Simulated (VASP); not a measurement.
CaHg, 2 atoms in the cell. Symmetry: Fm-3m, No. 225, cubic system. The conventional cell has a = 6.322 Å, b = 6.322 Å, c = 6.322 Å, α = 90.00°, β = 90.00°, γ = 90.00°. Around Ca (site symmetry m-3m) lie 6 Hg at 3.16 Å. Hg (site symmetry m-3m) is surrounded by 6 Ca at 3.16 Å. The cell was built by a generator and needn't be a form met in nature. The cell isn't the ideal one: species swapped into the SnSb type (Fm-3m, No. 225).

- Program: VASP 6.6.1
- Task: single point
- Functional: PBE
- Potentials or basis: VASP PAW PBE potentials, release 64 (Ca_sv, Hg)
- Cutoff: 520 eV
- k mesh: 6 × 6 × 6
- Occupations: gaussian, width 0.1 eV
- Spin: no spin polarisation
- Dipole correction: no
- Further INCAR settings: ALGO = Fast; EDIFF = 1e-06; NBANDS = 18

Potentials or basis: VASP PAW PBE potentials, release 64 (Ca_sv, Hg).

Command:

```console
$ cat potpaw_PBE.64/Ca_sv/POTCAR potpaw_PBE.64/Hg/POTCAR > POTCAR
$ mpirun -np 1 vasp_std > vasp.out
```

Hardware: 1 thread of Intel(R) Xeon(R) 6975P-C (Granite Rapids), on a shared host.

Task: How long does it take, and how much memory?

Result: Wall time 16 s on 1 thread of Intel(R) Xeon(R) 6975P-C (Granite Rapids), with other jobs on the host, peak memory 0.21 GiB. Counts: scf iterations 18, k points 16.
